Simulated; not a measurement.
# From a trial cell to the properties of perovskite-structured BaPaO3

The computed numbers are results of PBE+U (U_eff = 3 eV on Pa 5f), scalar-relativistic (collinear spin) in a plane-wave PAW code at 420 eV, 4×4×4 k-mesh, Gaussian smearing of 0.05 eV. The datasets are the program's generated set soft_2.

The start was a prototype's sites filled with these elements, not a measured cell. The ideal cubic cell shuts out tilts of the octahedra, which such structures often take.

The first cell:

```xyz
5
Lattice="4.7340 0.0000 0.0000 0.0000 4.7340 0.0000 0.0000 0.0000 4.7340" Properties=species:S:1:pos:R:3 pbc="T T T"
Ba    0.0000    0.0000    0.0000
Pa    2.3670    2.3670    2.3670
O     0.0000    2.3670    2.3670
O     2.3670    2.3670    0.0000
O     2.3670    0.0000    2.3670
```

Moments typed, the run going on from the state of an earlier one (μB, in the order of the atoms): 0.0, 1.0, 0.0, 0.0, 0.0.

The first steps of the search for zero pressure:

```tsv
run	level	k-mesh	kind	V (Å³/atom)	P (GPa)	gap on the mesh (eV)	largest moment (μB)
1	PBE+U	4×4×4	fixed cell	21.22	-11.1	1.67	0.80
```

Question: At which volume does PBE+U reach zero pressure?

Answer: 18.72 Å³/atom, about 11.8 % under the start.

The steps that followed:

```tsv
run	level	k-mesh	kind	V (Å³/atom)	P (GPa)	E − E(final) (meV/atom)	gap on the mesh (eV)	largest moment (μB)
2	PBE+U	4×4×4	fixed cell	20.16	-7.3	–	1.59	0.78
3	PBE+U	4×4×4	fixed cell	19.15	-2.5	–	1.51	0.76
4	PBE+U	4×4×4	fixed cell	18.72	0.0	–	1.49	0.75
5	PBE+U	4×4×4	fixed cell	18.72	0.0	-0.1	1.49	0.75
6	PBE+U	4×4×4	fixed cell	18.65	0.4	0.0	1.48	0.75
7	PBE+U	4×4×4	fixed cell	18.72	0.0	0.0	1.49	0.75
```

The cell is relaxed to zero pressure at this level.

The final structure (symmetry read at 0.01 Å). The structure is cubic, space group Pm-3m (No. 221). The conventional cell has a = 4.540 Å, b = 4.540 Å, c = 4.540 Å, α = 90.00°, β = 90.00°, γ = 90.00°. Ba (site symmetry m-3m) has 12 O at 3.21 Å as nearest neighbours. Pa (site symmetry m-3m) has 6 O at 2.27 Å as nearest neighbours. O (site symmetry 4/mmm) is surrounded by 2 Pa at 2.27 Å. (Neighbours are counted to 15 % beyond the shortest distance.)

- Of 6 converged starts of the open shells, 5 reached the lowest state found; the highest ended 85 meV/atom above it.
- Among 3 magnetic starts the lowest energy, to 0.5 meV/atom, came from: ferromagnetic; small parallel starting moments. The next state (no spin polarisation) lies 190.7 meV/atom higher.
- At the final geometry the gap, band path included, is 1.49 eV and the site spin moments are Pa 0.75 μB.
- The equation of state gives B0 = 114 GPa and B0′ = 4.0.
- The elastic tensor is positive definite (smallest eigenvalue 42 GPa).
- The runs in the table took roughly 2.5 core-minutes.

**Reading the result.**

Hund's first rule gives Pa⁴⁺ with 1 f electron 1 unpaired spin, a spin moment of 1 μB; the run has 0.75 μB on Pa (atomic spheres) and 1.82 f electrons on orthogonalised orbitals. The cell's whole moment is 1.00 μB for each Pa, so the spin is fully polarised, and the shortfall is spin outside the integration region. Without spin–orbit coupling the orbital moment, which opposes the spin in such a shell (free ion: L = 3 beside 2S = 1), is missing, so this isn't the moment that neutrons would see.

Shannon's ionic radii give a check on the bond lengths: Ba²⁺ with 12 neighbours 1.61 Å + O²⁻ 1.40 Å = 3.01 Å against a computed mean of 3.21 Å; Pa⁴⁺ with 6 neighbours 0.90 Å + O²⁻ 1.40 Å = 2.30 Å against a computed mean of 2.27 Å. The largest miss is 7 %; bonds longer than the sum point to crowding of the anions, a structure that doesn't suit these ions, or a functional that overestimates volumes.

Open d and f shells can converge to several self-consistent states; this is the one that the run reached. No spin–orbit coupling, a notable omission for heavy elements. Site moments are of spin, integrated over atomic spheres. No antiparallel order was tried.
